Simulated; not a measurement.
The elements of this relaxed trial crystal are hidden behind letters.

```
lattice vectors (Å)
  -2.6226    2.6226    5.1995
   2.6226   -2.6226    5.1995
   2.6226    2.6226   -5.1995
fractional positions
X 0.6616 0.6616 0.5528
X 0.8912 0.3384 0.0000
X 0.1088 0.1088 0.4472
X 0.3384 0.8912 0.0000
Z 0.2500 0.7500 0.5000
Z 0.5000 0.5000 0.0000
Z 0.7500 0.2500 0.5000
Q 0.0000 0.0000 0.0000
```

Theory: DFT PBE, scalar-relativistic, plane waves, PAW. Plane waves to 420 eV, an 8×8×8 mesh through Γ for the 8-atom cell and 0.02 eV Gaussian smearing; no spin polarisation.

| Quantity | Value |
| --- | --- |
| Space group | I-42m (No. 121) |
| Conventional cell | a = 5.245 Å, c = 10.399 Å |
| Volume per atom | 17.88 Å³ |
| Density | 4.34 g/cm³ |
| Formation energy | −0.923 eV/atom |
| Gap on the 8×8×8 mesh of the 8-atom cell | 1.34 eV |

Energies are uncorrected and count from the elements' standard states at the same level.

**Question.** X is a d-block element of period 4, Z is a p-block element of period 3 and Q is a p-block element of period 2. Which elements are they?

**Answer.** X = Zn, Z = S, Q = O, so the formula is Zn4S3O. Density times volume gives a mean mass of 4.34 × 17.88/1.6605 = 46.7 u per atom, and this set has 46.7 u. Zn has 1 O at 2.04 Å and 3 S at 2.34–2.37 Å; S on a site of symmetry -4 has 4 Zn at 2.34 Å; O is surrounded by 4 Zn at 2.04 Å; 1 more site not described. Other sets within the hints have nearly the same mass, so mass alone doesn't settle it; this one was computed.

Kohn–Sham gaps at this level usually fall short of measured ones. A later test with randomly moved atoms came back to the same energy, though modes that don't fit the test's cell weren't probed.

Wall-clock times with 8 atoms in the input, where recorded: PBE single point, 13 s; PBE cell relaxation (2 runs), 55 to 88 s each. They ran on one thread of Intel Xeon Platinum 8488C (Sapphire Rapids). Launch command: `dft run input.yaml --threads 1 --pin off --max-ram 2560MiB --backend cpu --events-out ev --progress --plain --runs-dir out`. This isn't a like-for-like benchmark. The hosts were shared with other jobs. The program was a development build.
